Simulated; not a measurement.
TiOS (Janus 2H monolayer), relaxed with r2SCAN in a plane-wave code. In-plane lattice: a = 3.085 Å, b = 3.085 Å, γ = 120.0°; thickness between the outer nuclei 2.58 Å. Ti is surrounded by 3 O at 2.00 Å and 3 S at 2.45 Å; O is surrounded by 3 Ti at 2.00 Å and 1 S at 2.58 Å; S is surrounded by 3 Ti at 2.45 Å and 1 O at 2.58 Å.

The axes x, y and z are those of this cell:
```
CELL_PARAMETERS angstrom
3.08481 0.00000 0.00000
-1.54241 2.67153 0.00000
0.00000 0.00000 29.96352
ATOMIC_POSITIONS crystal
Ti 0.33333 0.66667 0.30897
O 0.66667 0.33333 0.33911
S 0.66667 0.33333 0.25302
```
Two periodic directions, a and b.

Unstrained: With PBE the valence top lies at Γ and the conduction bottom at K, 0.664 eV higher; the smallest vertical gap, at Γ–M (0.80 of the way from Γ), is 1.456 eV. The r2SCAN gap is indirect, 0.874 eV (Γ to K), below the direct gap of 1.756 eV at Γ–M (0.80 of the way from Γ). HSE06 gives an indirect gap of 1.566 eV, from Γ to K; the least direct gap is 2.457 eV at Γ–M (0.80 of the way from Γ). Meshes: PBE 12×12×1, r2SCAN 12×12×1, HSE06 6×6×1. Strains are changes of length per length. After each strain the atoms were relaxed again with r2SCAN within the symmetry that the strain leaves, so tilts or polar shifts that break it weren't tested; points keep the names that they have in the unstrained zone. Spin-unpolarised throughout. Whether this structure exists isn't addressed.

**Question.** Apply in-plane biaxial -0.5 %. How far does the gap move, against the unstrained cell?

**Answer.** PBE: the gap goes from 0.664 to 0.642 eV (-0.022 eV). r2SCAN: the gap goes from 0.874 to 0.851 eV (-0.023 eV). HSE06: the gap goes from 1.566 to 1.539 eV (-0.027 eV). The r2SCAN energy rises by 0.9 meV an atom.

**Question.** Estimate what uniaxial -2.0 % along y, other directions held does to the gap.

**Answer.** PBE: the gap goes from 0.664 to 0.543 eV (-0.121 eV); the edges go from Γ → K to Γ → (0.349, 0.323, 0). r2SCAN: the gap goes from 0.874 to 0.747 eV (-0.127 eV); the edges go from Γ → K to Γ → (0.349, 0.323, 0). HSE06: the gap goes from 1.566 to 1.430 eV (-0.136 eV); the edges go from Γ → K to Γ → (0.349, 0.323, 0). The r2SCAN energy rises by 5.2 meV an atom.

**Question.** Apply uniaxial -0.5 % along x, other directions held. How far does the gap move, against the unstrained cell?

**Answer.** PBE: the gap goes from 0.664 to 0.635 eV (-0.029 eV). r2SCAN: the gap goes from 0.874 to 0.843 eV (-0.031 eV); the edges go from Γ → K to Γ → (0.328, 1/3, 0). HSE06: the gap goes from 1.566 to 1.533 eV (-0.033 eV). The r2SCAN energy rises by 0.3 meV an atom.

**Question.** Apply in-plane biaxial +2.0 %. How far does the gap move, against the unstrained cell?

**Answer.** PBE: the gap goes from 0.664 to 0.739 eV (+0.075 eV). r2SCAN: the gap goes from 0.874 to 0.953 eV (+0.079 eV). HSE06: the gap goes from 1.566 to 1.661 eV (+0.095 eV). The r2SCAN energy rises by 13.2 meV an atom.

Where an edge lies off the special points, it is a point of the mesh or the k point where a search put PBE's edge or least direct gap, reused for the other functionals, whose own edges may lie a little apart.

Coordinates of k points refer to the reciprocal vectors of the primitive cell of the runs.

The meshes of the hybrids are coarse, so their gaps aren't converged to the digits shown.

Wall times with 3 atoms in the input: PBE single point (5 runs), 7.2 to 14 s each; r2SCAN single point (5 runs), 15 to 30 s each; HSE06 single point (5 runs), 2.7 to 4.5 min each. They ran on 4 threads of Intel Xeon at 2.5 GHz (Skylake/Cascade Lake). Launch command: `dft run input.yaml --threads 4 --pin off --max-ram 5529MiB --backend cpu --events-out ev --progress --plain --runs-dir out`. Each time covers all that its run computed. The hosts were shared, and the program was a development build.
